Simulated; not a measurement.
Relaxing iron (hcp)

All numbers below come from an electronic-structure code, DFT, revPBE, plane waves (420 eV) with PAW, scalar-relativistic. (PAW data from PBE, frozen cores regenerated.)

k-point mesh 14×14×8, Fermi-Dirac smearing 0.05 eV, starting moments 2.50 ×2 μB. Cell and atoms relax.

Starting structure:

```yaml
crystal:
  lattice:
    - [2.5537576109, 0.0, 0.0]
    - [-1.2768788055, 2.2116189662, 0.0]
    - [0.0, 0.0, 4.1702861787]
  atoms:
    - { symbol: Fe, position: [0.3333333333, 0.6666666667, 0.25], spin: 2.5 }
    - { symbol: Fe, position: [0.6666666667, 0.3333333333, 0.75], spin: 2.5 }
hamiltonian:
  xc: revpbe
  pseudopotentials:
    kind: paw
    paw:
      Fe: "pseudopotentials/Fe.paw"
basis:
  ecutwfc: 420
  fft_grid_basis: typed
kpoints:
  mp_grid: { grid: [14, 14, 8], shift: [0, 0, 0] }
magnetization:
  spin_polarized: true
scf:
  occupations: { method: fermi_dirac, width: 0.05 }
relax:
  max_steps: 60
  f_tol: 0.01
  cell: {}
```

Task: What cell does the relaxation end in?

Result: P6_3/mmc (spin ignored) with a = 2.537 Å, c = 4.415 Å (c/a = 1.740); 12.30 Å³ per atom against 11.78 at the start (4.4 %).

Task: How much energy does the relaxation gain?

Result: 32.2 meV per atom.

Path of the relaxation (the plane waves are chosen anew near the end, which can shift the energy a little):

```tsv
step	E − E(final) (meV/atom)	V (Å³/atom)	P (GPa)	max force (eV/Å)
0	32.15	11.777	7.26	0.000
1	10.70	12.072	2.61	0.000
2	0.96	12.273	0.25	0.000
3	0.75	12.278	0.10	0.000
4	0.75	12.286	0.01	0.000
5	0.02	12.286	0.14	0.000
6	0.01	12.299	0.00	0.000
7	0.00	12.299	0.00	0.000
```

Task: Which magnetic state does it end in?

Result: ferromagnetic, net 2.57 μB per atom; moments 2.61 ×2 μB.

Timing: the revPBE relaxation behind this (2 atoms in its input) took 26 s (wall time) on 2 threads of Arm Neoverse V2. The host was shared, and the program was a development build.
